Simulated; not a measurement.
## Structure relaxation of BaTl₂

Level of theory: DFT PBE, scalar-relativistic, plane waves, PAW. Cutoff 420 eV, Γ-centred k mesh, Gaussian smearing, no spin polarisation in the final step.

BaTl₂ was placed on the Cu2Sb structure type (P4/nmm, No. 129), with Ba in place of Sb, Tl in place of Cu, at a guessed volume.

```yaml
crystal:
  lattice:
    - [5.09360, 0.00000, 0.00000]
    - [0.00000, 5.09360, 0.00000]
    - [0.00000, 0.00000, 7.77182]
  atoms:
    - { symbol: Ba, position: [0.00000, 0.50000, 0.70000] }
    - { symbol: Ba, position: [0.50000, 0.00000, 0.30000] }
    - { symbol: Tl, position: [0.00000, 0.00000, 0.00000] }
    - { symbol: Tl, position: [0.50000, 0.50000, 0.00000] }
    - { symbol: Tl, position: [0.00000, 0.50000, 0.27000] }
    - { symbol: Tl, position: [0.50000, 0.00000, 0.73000] }
```

Cell and atoms relax at zero pressure; the relaxation can't lower the symmetry of the start. After a coarse first stage the cell is made exact in the group found at 0.06 Å.

Formation energies are uncorrected and refer to the elements' standard structures at the same level.

(1) Which crystal results?

(2) What are its volume, energy, density and gap?

Answers

(1) It keeps P4/nmm (No. 129). The result has the Cu2Sb structure. Conventional cell: a = 5.195 Å, c = 8.288 Å. Ba is coordinated by 9 Tl at 3.62–3.75 Å; around Tl on Wyckoff site a (2 atoms of the primitive cell) lie 4 Tl at 3.29 Å, 4 Ba at 3.62 Å and 4 Tl at 3.67 Å; Tl on Wyckoff site c (2 atoms of the primitive cell) is coordinated by 4 Tl at 3.29 Å and 5 Ba at 3.71–3.75 Å.

```
Ba Tl
1.0
     5.19541    0.00000    0.00000
     0.00000    5.19541    0.00000
     0.00000    0.00000    8.28809
Ba Tl
2 4
Cartesian
  0.0000 2.5977 5.7684
  2.5977 0.0000 2.5197
  0.0000 0.0000 0.0000
  2.5977 2.5977 0.0000
  0.0000 2.5977 2.0148
  2.5977 0.0000 6.2733
```

(2) The volume per atom is 37.29 Å³, the density is 8.11 g/cm³ and the energy over the elements is -0.38 eV/atom. The gap on the 8×8×6 mesh is 0 eV (a metal).

The final run used a 8×8×6 mesh on its 6-atom cell and 0.10 eV smearing. For metals, differences of a few meV/atom aren't resolved. Spin–orbit coupling is left out. A structure relaxed within its symmetry needn't be a true minimum. The steps took of the order of 5 core-minutes in all.